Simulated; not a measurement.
This GeCl2 structure is the end of a relaxation. The cell was found from a structure generator's guess, not taken from experiment.

All numbers below come from an electronic-structure code, DFT PBE+D3(BJ), scalar-relativistic, plane waves, PAW. Cutoff 420 eV, Γ-centred mesh, Gaussian smearing, no spin polarisation.

```
CELL_PARAMETERS angstrom
2.33038 1.34544 4.48013
-2.33038 1.34544 4.48013
0.00000 -2.69089 4.48013
ATOMIC_POSITIONS crystal
Ge 0.34961 0.34961 0.34961
Cl 0.02175 0.02175 0.02175
Cl 0.51836 0.51836 0.51836
```

The zero of energy is the elements' standard structures at the same level (Cl₂ as a molecule); no fitted shifts are applied.

**Question.** Find its symmetry and describe it.

**Answer.** R3m (No. 160). Conventional cell: a = 4.661 Å, c = 13.440 Å. Ge is surrounded by 1 Cl at 2.27 Å and 3 Cl at 2.69 Å; Cl on its first site is surrounded by 3 Ge at 2.69 Å; Cl on its second site is surrounded by 1 Ge at 2.27 Å.

**Question.** How far does it lie from the elements in energy?

**Answer.** −0.825 eV/atom. Whether it is stable depends on the other phases of the system, which aren't compared here.

**Question.** Is it a metal?

**Answer.** No, the gap on the 6×6×6 mesh is 2.98 eV.

The last run used a 6×6×6 mesh for its 3-atom cell and Gaussian smearing of 0.02 eV. Kohn–Sham gaps at this level usually fall short of measured ones. A later test with randomly moved atoms led to a structure 81 meV/atom lower, so this end is a saddle point or a shallow minimum.

Wall times with 3 atoms in the input, where recorded: PBE+D3(BJ) single point, 3.9 s; PBE+D3(BJ) cell relaxation, 10 s. They ran on one thread of Arm Neoverse V2. Launch command: `dft run input.yaml --threads 1 --pin off --max-ram 3072MiB --backend cpu --events-out ev --progress --plain --runs-dir out`. Each time covers all that its run computed. The hosts were shared, so the times are rough. The program was a development build.
